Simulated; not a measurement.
A N vacancy in zincblende BN, 63 atoms, charge 0

All numbers come from an electronic-structure code (PAW, plane waves, no spin–orbit coupling) at the single k point (¼, ¼, ¼) without its symmetry partners. The atoms were relaxed with PBEsol in a fixed cell; other functionals are single points on those atoms unless said otherwise. The valence top and gap of the host come from its small cell on a dense mesh, with the band extrema sought between the mesh points, lined up by the mean potential, PBEsol gap 4.30 eV, HSE06 gap 5.80 eV.

Relaxed structure:

```xyz
63
Lattice="7.2116 0.0000 0.0000 0.0000 7.2116 0.0000 0.0000 0.0000 7.2116" Properties=species:S:1:pos:R:3 pbc="T T T"
B     0.0038    0.0053    7.2113
B     0.0019    0.0032    3.6053
B     0.0020    3.6109    7.2092
B     7.2078    3.6112    3.6055
B     3.6100    0.0027    7.2087
B     3.6099    7.2092    3.6053
B     3.6099    3.6109    7.2036
B     3.5255    3.5292    3.5234
B     1.8049    1.8062    7.2039
B     1.7964    1.7974    3.5981
B     1.8120    5.4136    7.2049
B     1.8131    5.3980    3.5981
B     5.4128    1.8129    7.2050
B     5.3963    1.8154    3.5987
B     5.4134    5.4145    0.0053
B     5.4302    5.4308    3.6405
B     1.8049    7.2096    1.8006
B     1.8119    7.2105    5.4080
B     1.7964    3.6037    1.7918
B     1.8132    3.6037    5.3924
B     5.4128    7.2106    1.8073
B     5.4135    0.0109    5.4089
B     5.3963    3.6043    1.8098
B     5.4303    3.6460    5.4254
B     7.2082    1.8062    1.8006
B     7.2093    1.8130    5.4084
B     7.2093    5.4140    1.8075
B     0.0098    5.4145    5.4088
B     3.6024    1.7980    1.7924
B     3.6030    1.8149    5.3921
B     3.6030    5.3978    1.8093
B     3.6440    5.4295    5.4239
N     0.9044    0.9057    0.9000
N     0.8992    0.9001    4.5024
N     0.8992    4.5080    0.8945
N     0.9078    4.5123    4.5066
N     4.5072    0.9002    0.8946
N     4.5104    0.9096    4.5066
N     4.5104    4.5122    0.9039
N     2.7058    2.7072    0.8903
N     2.6883    2.6898    4.4949
N     2.7120    6.3103    0.9001
N     2.7377    6.2910    4.5002
N     6.3092    2.7129    0.9006
N     6.2901    2.7390    4.5008
N     6.3138    6.3155    0.9073
N     6.3189    6.3198    4.5152
N     2.7057    0.8959    2.7016
N     2.7119    0.9057    6.3047
N     2.6882    4.5005    2.6842
N     2.7377    4.5058    6.2854
N     6.3091    0.9062    2.7073
N     6.3139    0.9129    6.3099
N     6.2900    4.5063    2.7334
N     6.3189    4.5208    6.3143
N     0.8948    2.7071    2.7015
N     0.9047    2.7128    6.3050
N     0.9046    6.3106    2.7072
N     0.9120    6.3152    6.3095
N     4.4985    2.6910    2.6854
N     4.5053    2.7386    6.2858
N     4.5053    6.2914    2.7330
N     4.5200    6.3185    6.3129
```

Chemical potentials μ are those of reference phases of the elements at zero temperature by the same functional (the usual solids, diamond for C, grey Sn, and the molecules H2, N2, O2, F2, Cl2, Br2 and S8).

| functional | E(defect) − E(host) − Σ nμ + q·E_VBM (eV) | monopole (eV) | alignment (eV) | formation energy at E_F = VBM (eV) | moment (μB) | wall time, shared host |
| --- | --- | --- | --- | --- | --- | --- |
| PBEsol | 7.82 | 0.00 | 0.00 | 7.82 | 1.0 | 56 s on NVIDIA H100 (relaxation) |
| HSE06 | 8.08 | 0.00 | 0.00 | 8.08 | 1.0 | 54 s on NVIDIA H100 |

HSE06 one-electron levels near the gap (the ten most localised at most), from the host's valence top:

```csv
level (eV),spin,filling,atoms sharing it,element of the atom with most weight
-0.12,up,1.00,13.1,B
0.23,down,1.00,10.3,B
4.24,up,1.00,5.1,B
```

All elements are taken at their own reference at once; growth conditions shift these energies, within the limits that competing phases set.

One k point and a cell of this size can leave errors of several tenths of an eV in such numbers.
